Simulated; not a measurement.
## AsP: the change of pressure and energy less free atoms with volume scale

All results are calculated. Periodic Kohn-Sham DFT of a crystal at fixed atoms, scaled to volume_scale times the given cell; pressure positive in compression, energy less spherical unpolarised free atoms, largest_vzz the field gradient of largest size among the nuclei.

The cell before it is scaled or strained (space group F-43m, No. 216):
```
cell vectors (Å)
   0.0000     2.9222     2.9222
   2.9222     0.0000     2.9222
   2.9222     2.9222     0.0000
atoms (fractions of the cell vectors)
As  0.00000  0.00000  0.00000
P   0.25000  0.25000  0.25000
```

Settings of every row: method all-electron LAPW; functional PBE; relativity scalar; k mesh 12x12x12; filling fermi-dirac; smearing width 0.05 eV; basis error target 0.25 meV/atom; nucleus gaussian.

Atom start moment: 0 on all atoms.

Limits: the cell comes from a prototype or a list of computed structures and needn't be the stable phase.

| row | volume scale | V (Å³/atom) | pressure (GPa) | energy less free atoms (eV/atom) |
| --- | --- | --- | --- | --- |
| 1 | 0.95 | 23.706 | 2.79 | -4.5488 |
| 2 | 0.975 | 24.33 | 1.315 | -4.5567 |
| 3 | 1 | 24.954 | 0.02 | -4.5592 |
| 4 | 1.025 | 25.577 | ? | ? |
| 5 | 1.05 | 26.201 | -2.094 | -4.5508 |

Question: what pressure and energy less free atoms should row 4 give?

Worked fit of pressure. Take u = (V_r/V)^(2/3) − 1 with V_r = 24.642 Å³ an atom, which is twice the finite (Eulerian) strain; such expansions in the strain, on which the Birch-Murnaghan equation of state is built, carry the rest volume and the bulk modulus. The shown rows have u = 0.02615, 0.00853, -0.00835, -0.04007. Least squares give pressure = 0.6459 + 76.622 × u + 205.69 × u² GPa; a straight line predicts inner rows, each left out in turn, worse (root mean square 0.14 against 0.0011 GPa). The rows lie off it by 0.000, 0.001, 0.000, 0.000. The pressure vanishes at u = -0.0086, or V = 24.96 Å³ an atom, and there the bulk modulus at fixed shape and fractions is B = −V dP/dV = (2/3)(1 + u) dP/du = 48.3 GPa. The withheld row has u = -0.02452, so the fit gives 0.6459 + 76.622 × (-0.02452) + 205.69 × (-0.02452)² = -1.109 GPa.

The calculation gave -1.106 GPa. The fit lies 0.003 GPa (0.061 % of the column's range) below it; its largest miss of a shown row is 0.001 GPa.

Worked fit of energy less free atoms. Take u = (V_r/V)^(2/3) − 1 with V_r = 24.642 Å³ an atom, which is twice the finite (Eulerian) strain; such expansions in the strain, on which the Birch-Murnaghan equation of state is built, carry the rest volume and the bulk modulus. The shown rows have u = 0.02615, 0.00853, -0.00835, -0.04007. Least squares give energy less free atoms = −4.55857 + 0.1493 × u + 8.567 × u² eV/atom; a straight line predicts inner rows, each left out in turn, worse (root mean square 0.0059 against 5.2e-05 eV/atom). All shown rows lie on it to the printed digit. Its lowest point lies at u = -0.0087, or V = 24.97 Å³ an atom, and the curvature there gives the bulk modulus at fixed shape and fractions, B = (4/9)(1 + u)² E″(u)/V = 48 GPa. The withheld row has u = -0.02452, so the fit gives −4.55857 + 0.1493 × (-0.02452) + 8.567 × (-0.02452)² = -4.5571 eV/atom.

The calculation gave -4.5571 eV/atom. The fit meets it to the printed digit.

Time and hardware: 5 timed runs behind this (inputs of 2 atoms) needed 30 to 43 s of wall time each (median 35 s), on one thread (processor not recorded). The program was a development build.
